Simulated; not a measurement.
Two states of Fe₂As₄P

```
Fe As P
1.0
     5.61489   -0.10586    0.03526
    -0.11954    6.23717   -0.13849
     0.01917   -0.06668    2.98820
Fe As P
2 4 1
Direct
  0.01152 0.99780 0.98431
  0.50455 0.49631 0.51290
  0.17069 0.36409 0.98049
  0.81837 0.62843 0.99123
  0.68623 0.13884 0.49077
  0.33344 0.86327 0.48585
  0.61736 0.91431 0.00037
```

Single point with PBE, with U_eff = 6.9 eV on Fe d (all-electron-ortho-atomic projectors). Cutoff 420 eV, PAW datasets, 3×3×6 (shifted by 0, 0.5, 0 steps) k mesh, fermi-dirac filling (width 0.1 eV).

State A: no moments (no spin polarisation). State B: Fe1 up, Fe2 up (collinear spin).

Problem. Compare the two self-consistent states.

Solution. State B is lower by 494.5 meV an atom at zero smearing.

```
state  free energy (meV/atom)  largest moment in a small sphere (μB)  net moment (μB/cell)  gap on mesh (eV)  pressure (GPa)  largest force (eV/Å)
    A                   494.6                                   0.00                  0.00             metal            29.7                  8.25
    B                     0.0                                   2.59                  5.30             metal            41.5                  7.85
```

Origin: a cell with a point defect, so it need not be a known compound. Caveats: the k mesh is coarse if the cell is a metal; atoms or cell far from equilibrium.

Of two timed runs behind this (inputs of 7 atoms), the shorter took 43 s of wall time and the longer 1.7 min, on one thread (processor not recorded). The program was a development build.
